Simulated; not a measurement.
The calculation used an electronic-structure code, DFT PBE, scalar-relativistic, plane waves, PAW. Settings of the last relaxation (2-atom cell): 420 eV, 16×16×16 k points, Gaussian smearing of 0.10 eV, no spin polarisation.

The zero of energy is the elements' standard structures at the same level; no fitted shifts are applied.

Problem. Find a candidate cubic metal with formula YS, with a formation energy near −1.62 eV/atom and a density near 3.50 g/cm³, in a cell of 2 atoms.

Solution. YS, space group F-43m (No. 216). Around Y lie 4 S at 2.65 Å; around S lie 4 Y at 2.65 Å.

```yaml
crystal:
  lattice:
    - [0.00000, 3.06011, 3.06011]
    - [3.06011, 0.00000, 3.06011]
    - [3.06011, 3.06011, 0.00000]
  atoms:
    - { symbol: Y, position: [0.50000, 0.50000, 0.50000] }
    - { symbol: S, position: [0.75000, 0.75000, 0.75000] }
```

- Volume per atom: 28.66 Å³
- Density: 3.50 g/cm³
- Energy over the elements: −1.62 eV/atom
- Gap on the 16×16×16 mesh of the 2-atom cell: 0 eV (a metal)

The structure comes from a generated guess, relaxed at this level; another structure or a mixture of phases may lie lower. Other answers may fit too; this one was computed.

An odd number of electrons in the primitive cell allows no gap without spin; a larger cell or a magnetic state could open one. The reference form of S is held partly by dispersion forces, which this level lacks. A structure relaxed within its symmetry needn't be a true minimum.

Wall time of the runs with 2 atoms in the input, where recorded: PBE single point, 1.6 s; PBE cell relaxation (2 runs), 11 to 35 s each. They ran on one thread of Arm Neoverse V2. Launch command: `dft run input.yaml --threads 1 --pin off --max-ram 2048MiB --backend cpu --events-out ev --progress --plain --runs-dir out`. This isn't a like-for-like benchmark. The hosts were shared, so the times are rough. The program was a development build.
